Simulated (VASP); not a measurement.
# Pt: nudged elastic band

Pt, slab, 28 atoms in the cell. RPBE, nudged elastic band; PAW potentials Pt (PBE set).

Path: a Pt adatom on Pt(100) takes the place of a surface atom, which moves up to the diagonal hollow site; Moving images: 1.

## Input

INCAR.step1:
```
PREC = Normal
ENCUT = 250
EDIFF = 1E-6
ISMEAR = 1
SIGMA = 0.1
LREAL = F
LASPH = T
NELM = 100
ALGO = Normal
LWAVE = F
LCHARG = F
GGA = RP
IBRION = 2
NSW = 100
ISIF = 2
EDIFFG = -0.02
POTIM = 0.5
KPAR = 2
```

INCAR.step3:
```
PREC = Normal
ENCUT = 250
EDIFF = 1E-6
ISMEAR = 1
SIGMA = 0.1
LREAL = F
LASPH = T
NELM = 100
ALGO = Normal
LWAVE = F
LCHARG = F
GGA = RP
IBRION = 1
POTIM = 0.3
NSW = 200
EDIFFG = -0.05
SPRING = -5
IMAGES = 1
KPAR = 2
```

KPOINTS:
```
k-points
0
Gamma
  2 2 1
```

00/POSCAR:
```
Pt
1.0
    8.3193941234      0.0000000000      0.0000000000
    0.0000000000      8.3193941234      0.0000000000
    0.0000000000      0.0000000000     19.0918000000
Pt
28
Selective dynamics
Direct
    0.0000000000      0.0000000000      0.3142710483  F F F
    0.3333333333      0.0000000000      0.3142710483  F F F
    0.6666666667      0.0000000000      0.3142710483  F F F
    0.0000000000      0.3333333333      0.3142710483  F F F
    0.3333333333      0.3333333333      0.3142710483  F F F
    0.6666666667      0.3333333333      0.3142710483  F F F
    0.0000000000      0.6666666667      0.3142710483  F F F
    0.3333333333      0.6666666667      0.3142710483  F F F
    0.6666666667      0.6666666667      0.3142710483  F F F
    0.1666666667      0.1666666667      0.4172809454  T T T
    0.5005453232      0.1666666667      0.4163894235  T T T
    0.8327880101      0.1666666667      0.4163894235  T T T
    0.1666666667      0.5005453232      0.4163894235  T T T
    0.5009890168      0.5009890168      0.4183722758  T T T
    0.8323443165      0.5009890168      0.4183722758  T T T
    0.1666666667      0.8327880101      0.4163894235  T T T
    0.5009890168      0.8323443165      0.4183722758  T T T
    0.8323443165      0.8323443165      0.4183722758  T T T
    0.9928443445      0.9928443445      0.5207734054  T T T
    0.3404889888      0.9928443445      0.5207734054  T T T
    0.6666666667      0.0012363527      0.5204948225  T T T
    0.9928443445      0.3404889888      0.5207734054  T T T
    0.3404889888      0.3404889888      0.5207734054  T T T
    0.6666666667      0.3320969806      0.5204948225  T T T
    0.0012363527      0.6666666667      0.5204948225  T T T
    0.3320969806      0.6666666667      0.5204948225  T T T
    0.6666666667      0.6666666667      0.5228072826  T T T
    0.1666666667      0.1666666667      0.6069019396  T T T
```

01/POSCAR:
```
Pt
1.0
    8.3193941234      0.0000000000      0.0000000000
    0.0000000000      8.3193941234      0.0000000000
    0.0000000000      0.0000000000     19.0918000000
Pt
28
Selective dynamics
Direct
    0.0000000000      0.0000000000      0.3142710483  F F F
    0.3333333333      0.0000000000      0.3142710483  F F F
    0.6666666667      0.0000000000      0.3142710483  F F F
    0.0000000000      0.3333333333      0.3142710483  F F F
    0.3333333333      0.3333333333      0.3142710483  F F F
    0.6666666667      0.3333333333      0.3142710483  F F F
    0.0000000000      0.6666666667      0.3142710483  F F F
    0.3333333333      0.6666666667      0.3142710483  F F F
    0.6666666667      0.6666666667      0.3142710483  F F F
    0.1659461657      0.1659461657      0.4170401840  T T T
    0.5002574759      0.1664663593      0.4162999509  T T T
    0.8334269947      0.1655835099      0.4167316569  T T T
    0.1664663593      0.5002574759      0.4162999509  T T T
    0.5007780036      0.5007780036      0.4170593403  T T T
    0.8331289035      0.5011358929      0.4167523928  T T T
    0.1655835099      0.8334269947      0.4167316569  T T T
    0.5011358929      0.8331289035      0.4167523928  T T T
    0.8332578531      0.8332578531      0.4180277212  T T T
    0.9944700863      0.9944700863      0.5212024975  T T T
    0.3407895449      0.9888396573      0.5188049045  T T T
    0.6668419582     -0.0000991368      0.5203460620  T T T
    0.9888396573      0.3407895449      0.5188049045  T T T
    0.4316533317      0.4316533317      0.5713395378  T T T
    0.6778294727      0.3257970464      0.5188536872  T T T
   -0.0000991368      0.6668419582      0.5203460620  T T T
    0.3257970464      0.6778294727      0.5188536872  T T T
    0.6721980346      0.6721980346      0.5212812089  T T T
    0.2349988654      0.2349988654      0.5713272646  T T T
```

02/POSCAR:
```
Pt
1.0
    8.3193941234      0.0000000000      0.0000000000
    0.0000000000      8.3193941234      0.0000000000
    0.0000000000      0.0000000000     19.0918000000
Pt
28
Selective dynamics
Direct
    0.0000000000      0.0000000000      0.3142710483  F F F
    0.3333333333      0.0000000000      0.3142710483  F F F
    0.6666666667      0.0000000000      0.3142710483  F F F
    0.0000000000      0.3333333333      0.3142710483  F F F
    0.3333333333      0.3333333333      0.3142710483  F F F
    0.6666666667      0.3333333333      0.3142710483  F F F
    0.0000000000      0.6666666667      0.3142710483  F F F
    0.3333333333      0.6666666667      0.3142710483  F F F
    0.6666666667      0.6666666667      0.3142710483  F F F
    0.1657900058      0.1657900058      0.4183487483  T T T
    0.5000000000      0.1662358066      0.4164055045  T T T
    0.8342099942      0.1657900058      0.4183487483  T T T
    0.1662358066      0.5000000000      0.4164055045  T T T
    0.5000000000      0.5000000000      0.4172997002  T T T
    0.8337641934      0.5000000000      0.4164055045  T T T
    0.1657900058      0.8342099942      0.4183487483  T T T
    0.5000000000      0.8337641934      0.4164055045  T T T
    0.8342099942      0.8342099942      0.4183487483  T T T
    1.0000000000      1.0000000000      0.5227077698  T T T
    0.3344130010      1.0000000000      0.5204553861  T T T
    0.6655869990      0.0000000000      0.5204553861  T T T
    1.0000000000      0.3344130010      0.5204553861  T T T
    0.5000000000      0.5000000000      0.6069754648  T T T
    0.6738175933      0.3261824067      0.5208289433  T T T
    0.0000000000      0.6655869990      0.5204553861  T T T
    0.3261824067      0.6738175933      0.5208289433  T T T
    0.6738175933      0.6738175933      0.5208289433  T T T
    0.3261824067      0.3261824067      0.5208289433  T T T
```

POSCAR.step1:
```
Pt
1.0
    8.3193941234      0.0000000000      0.0000000000
    0.0000000000      8.3193941234      0.0000000000
    0.0000000000      0.0000000000     19.0918000000
Pt
28
Selective dynamics
Direct
    0.0000000000      0.0000000000      0.3142710483  F F F
    0.3333333333      0.0000000000      0.3142710483  F F F
    0.6666666667      0.0000000000      0.3142710483  F F F
    0.0000000000      0.3333333333      0.3142710483  F F F
    0.3333333333      0.3333333333      0.3142710483  F F F
    0.6666666667      0.3333333333      0.3142710483  F F F
    0.0000000000      0.6666666667      0.3142710483  F F F
    0.3333333333      0.6666666667      0.3142710483  F F F
    0.6666666667      0.6666666667      0.3142710483  F F F
    0.1666666667      0.1666666667      0.4169800647  T T T
    0.5000000000      0.1666666667      0.4169800647  T T T
    0.8333333333      0.1666666667      0.4169800647  T T T
    0.1666666667      0.5000000000      0.4169800647  T T T
    0.5000000000      0.5000000000      0.4169800647  T T T
    0.8333333333      0.5000000000      0.4169800647  T T T
    0.1666666667      0.8333333333      0.4169800647  T T T
    0.5000000000      0.8333333333      0.4169800647  T T T
    0.8333333333      0.8333333333      0.4169800647  T T T
    0.0000000000      0.0000000000      0.5196890812  T T T
    0.3333333333      0.0000000000      0.5196890812  T T T
    0.6666666667      0.0000000000      0.5196890812  T T T
    0.0000000000      0.3333333333      0.5196890812  T T T
    0.3333333333      0.3333333333      0.5196890812  T T T
    0.6666666667      0.3333333333      0.5196890812  T T T
    0.0000000000      0.6666666667      0.5196890812  T T T
    0.3333333333      0.6666666667      0.5196890812  T T T
    0.6666666667      0.6666666667      0.5196890812  T T T
    0.1666666667      0.1666666667      0.6142652120  T T T
```

POSCAR.step2:
```
Pt
1.0
    8.3193941234      0.0000000000      0.0000000000
    0.0000000000      8.3193941234      0.0000000000
    0.0000000000      0.0000000000     19.0918000000
Pt
28
Selective dynamics
Direct
    0.0000000000      0.0000000000      0.3142710483  F F F
    0.3333333333      0.0000000000      0.3142710483  F F F
    0.6666666667      0.0000000000      0.3142710483  F F F
    0.0000000000      0.3333333333      0.3142710483  F F F
    0.3333333333      0.3333333333      0.3142710483  F F F
    0.6666666667      0.3333333333      0.3142710483  F F F
    0.0000000000      0.6666666667      0.3142710483  F F F
    0.3333333333      0.6666666667      0.3142710483  F F F
    0.6666666667      0.6666666667      0.3142710483  F F F
    0.1666666667      0.1666666667      0.4169800647  T T T
    0.5000000000      0.1666666667      0.4169800647  T T T
    0.8333333333      0.1666666667      0.4169800647  T T T
    0.1666666667      0.5000000000      0.4169800647  T T T
    0.5000000000      0.5000000000      0.4169800647  T T T
    0.8333333333      0.5000000000      0.4169800647  T T T
    0.1666666667      0.8333333333      0.4169800647  T T T
    0.5000000000      0.8333333333      0.4169800647  T T T
    0.8333333333      0.8333333333      0.4169800647  T T T
    0.0000000000      0.0000000000      0.5196890812  T T T
    0.3333333333      0.0000000000      0.5196890812  T T T
    0.6666666667      0.0000000000      0.5196890812  T T T
    0.0000000000      0.3333333333      0.5196890812  T T T
    0.5000000000      0.5000000000      0.6142652120  T T T
    0.6666666667      0.3333333333      0.5196890812  T T T
    0.0000000000      0.6666666667      0.5196890812  T T T
    0.3333333333      0.6666666667      0.5196890812  T T T
    0.6666666667      0.6666666667      0.5196890812  T T T
    0.3333333333      0.3333333333      0.5196890812  T T T
```

Commands (each step's output is kept before the next begins):
```
cat potpaw_PBE.64/Pt/POTCAR > POTCAR
cp INCAR.step1 INCAR
cp POSCAR.step1 POSCAR
mpirun -np 8 vasp_std > vasp.out
cp POSCAR.step2 POSCAR
mpirun -np 8 vasp_std > vasp.out
# 00 and 02 hold the relaxed ends; the images between are interpolated (pair-distance (IDPP))
cp INCAR.step3 INCAR
mpirun -np 8 vasp_std > vasp.out
```

## Result

- Barrier (eV): 0.497
- Barrier of the reverse step (eV): 0.501
- Energy of the second end over the first (eV): -0.004
- Top of the path (share of its length): 0.50
- Length of the path (Å): 3.88
- Steps of the band: 12
- Ionic steps, all stages: 34
- Electronic steps, all stages: 532

Energy along the relaxed band:

| Image | Distance along the path (Å) | Energy above the first end (eV) | Slope along the path (eV/Å) | Largest force across the path (eV/Å) |
|---|---|---|---|---|
| 0 | 0.000 | 0.000 | relaxed end |  |
| 1 | 1.942 | 0.497 | -0.000 | 0.043 |
| 2 | 3.883 | -0.004 | relaxed end |  |

The slab is face-centred cubic Pt(100), in-plane cell 8.32 × 8.32 Å, with 2 × 2 k points.

The two ends have the same energy within 0.01 eV.

Limits: the slab is thin and the surface cell small, so the value carries both errors; a single image in the middle can't show two humps with a dip between them, and says nothing of the springs.

VASP 6.6.1 took 3288 s on 8 cores (Intel Xeon Platinum 8375C @ 2.90GHz (Ice Lake)), a shared host.
